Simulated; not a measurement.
# Rhodium, fcc under PBE: convergence with the Methfessel-Paxton smearing

A convergence test of the Methfessel-Paxton smearing width. The geometry was relaxed under PBE beforehand and stays fixed; 7 values are run, from 0.01 to 1.0 eV. Wanted are the values from which on the energy stays within 10 and 1 meV/atom, and the pressure within 0.5 GPa, of the narrowest run. Within the series other settings stay, but some runs also write fields, which adds to their time. Spin polarisation is left out.

Program: an electronic-structure code. Level of theory: DFT PBE, plane waves with PAW, scalar-relativistic. These are calculated values, not measurements.

## (1) The starting structure

It takes space group Fm-3m (No. 225, cubic). The conventional cell has a = 3.832 Å, b = 3.832 Å, c = 3.832 Å, α = 90.00°, β = 90.00°, γ = 90.00°. Rh (site symmetry m-3m) is surrounded by 12 Rh at 2.71 Å.

Structure file:

```
CELL_PARAMETERS angstrom
0.00000 1.91606 1.91606
1.91606 0.00000 1.91606
1.91606 1.91606 0.00000
ATOMIC_POSITIONS crystal
Rh 0.00000 0.00000 0.00000
```

## (2) Width 0.01 eV

The run at 0.01 eV.

Input file input.yaml:

```yaml
crystal:
  lattice:
    - [0.0, 1.9160595532, 1.9160595532]
    - [1.9160595532, 0.0, 1.9160595532]
    - [1.9160595532, 1.9160595532, 0.0]
  atoms:
    - { symbol: Rh, position: [0.0, 0.0, 0.0] }
hamiltonian:
  xc: pbe
  pseudopotentials:
    kind: paw
    paw:
      Rh: "pseudopotentials/Rh.paw"
basis:
  ecutwfc: 420
  fft_grid_basis: typed
kpoints:
  mp_grid: { grid: [14, 14, 14], shift: [0, 0, 0] }
magnetization:
  spin_polarized: false
scf:
  occupations: { method: methfessel_paxton, width: 0.01 }
  lower_state_search: "off"
output:
  stress: true
```

On the command line:

```
$ dft run input.yaml --threads 1 --pin off --max-ram 3584MiB --backend cpu --events-out ev --progress --plain --runs-dir out
```

## (3) Width 0.03 eV

The run at 0.03 eV.

input.yaml: that of step 2 with these lines changed.

```diff
@@ -21,3 +21,3 @@
 scf:
-  occupations: { method: methfessel_paxton, width: 0.01 }
+  occupations: { method: methfessel_paxton, width: 0.03 }
   lower_state_search: "off"
@@ -25 +25,5 @@
   stress: true
+  write_density: true
+  write_potential: true
+  elf: true
+  volumetric_format: npy
```

## (4) Width 0.1 eV

The run at 0.1 eV.

input.yaml: that of step 3 with these lines changed.

```diff
@@ -21,3 +21,3 @@
 scf:
-  occupations: { method: methfessel_paxton, width: 0.03 }
+  occupations: { method: methfessel_paxton, width: 0.1 }
   lower_state_search: "off"
@@ -25,5 +25 @@
   stress: true
-  write_density: true
-  write_potential: true
-  elf: true
-  volumetric_format: npy
```

## (5) Width 0.2 eV

The run at 0.2 eV.

input.yaml: that of step 4 with these lines changed.

```diff
@@ -21,3 +21,3 @@
 scf:
-  occupations: { method: methfessel_paxton, width: 0.1 }
+  occupations: { method: methfessel_paxton, width: 0.2 }
   lower_state_search: "off"
```

## (6) Width 0.3 eV

The run at 0.3 eV.

input.yaml: that of step 5 with these lines changed.

```diff
@@ -21,3 +21,3 @@
 scf:
-  occupations: { method: methfessel_paxton, width: 0.2 }
+  occupations: { method: methfessel_paxton, width: 0.3 }
   lower_state_search: "off"
```

## (7) Width 0.6 eV

The run at 0.6 eV.

input.yaml: that of step 6 with these lines changed.

```diff
@@ -21,3 +21,3 @@
 scf:
-  occupations: { method: methfessel_paxton, width: 0.3 }
+  occupations: { method: methfessel_paxton, width: 0.6 }
   lower_state_search: "off"
```

## (8) Width 1.0 eV

The run at 1.0 eV.

input.yaml: that of step 7 with these lines changed.

```diff
@@ -21,3 +21,3 @@
 scf:
-  occupations: { method: methfessel_paxton, width: 0.6 }
+  occupations: { method: methfessel_paxton, width: 1.0 }
   lower_state_search: "off"
```

(Steps that only read results are left out.)

Before running it: what results should come out?

**Answer**, as computed:

```
                                           quantity                       value
       E(σ → 0) stays within 10 meV/atom of 0.01 eV                up to 1.0 eV
                   E(σ → 0) stays within 1 meV/atom                up to 0.3 eV
                      pressure stays within 0.5 GPa                up to 0.6 eV
                                pressure at 0.01 eV                   -0.39 GPa
energy of a separate run on a finer mesh (23×23×23)  +0.6 meV/atom from 0.01 eV
```

What this shows: At 1.0 eV the energy differs by +4.1 meV/atom and the pressure by +1.1 GPa. Over the range F shifts by -12.1 meV/atom, while E(σ → 0) shifts by +4.1. This scheme cancels the term in the square of the width, so F moves little up to 0.2 eV. The mesh (14×14×14) is fixed, so the narrowest widths carry a k-point error of their own. A run on a finer mesh agrees with the yardstick to 1 meV/atom.

Cost: 8 timed runs behind this needed 1.4 to 7.2 s of wall time each (median 2 s), on one thread of Intel Xeon Platinum 8259CL (Skylake/Cascade Lake). The hosts were shared, so the times are rough. The program was a development build.
